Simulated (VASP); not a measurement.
CdTe (strained wurtzite): one PBE single-point calculation in two programs

```
Cd Te
1.0
     4.49509    0.00000    0.00000
    -2.24754    3.89286    0.00000
     0.00000    0.00000    7.77097
Cd Te
2 2
Direct
  0.33333 0.66667 0.00573
  0.66667 0.33333 0.50573
  0.33333 0.66667 0.36927
  0.66667 0.33333 0.86927
```

The two codes use different PAW datasets and cutoffs. VASP's cell holds 36 valence electrons and the unnamed code's 72. The unnamed code's stress includes a Pulay correction; VASP's doesn't.

Cutoffs: 520 eV in VASP, 420 eV in the unnamed code. k meshes: 6×6×4 and 6×6×4.

|  | VASP | unnamed code |
| --- | --- | --- |
| gap between bands v and c | 0.65 eV | 0.65 eV |
| least direct gap | 0.65 eV | 0.65 eV |
| pressure | 2.7 GPa | 2.5 GPa |

Band v is the last that the valence electrons fill when counted band by band, and c is the next. Levels in eV from the top of v, the unnamed code:

| point | v−1 | v | c | c+1 |
| --- | --- | --- | --- | --- |
| Γ | 0.00 | 0.00 | 0.65 | 1.98 |
| M | -1.62 | -0.81 | 2.46 | 2.57 |
| K | -2.10 | -1.88 | 3.03 | 3.94 |
| A | -0.39 | -0.39 | 2.18 | 2.18 |
| L | -1.36 | -1.36 | 2.03 | 2.03 |
| H | -1.44 | -1.44 | 2.60 | 2.60 |

VASP:

```csv
point,v−1,v,c,c+1
Γ,0.00,0.00,0.65,1.97
M,-1.63,-0.81,2.46,2.56
K,-2.11,-1.89,3.02,3.94
A,-0.39,-0.39,2.18,2.18
L,-1.36,-1.36,2.03,2.03
H,-1.44,-1.44,2.59,2.59
```

The PBE single point behind this (4 atoms in its input) took 73 s of wall time on one MPI rank of Intel Xeon Platinum 8488C. Command: `mpirun -np 1 vasp_std`. The host was shared with other jobs, which can slow a run.
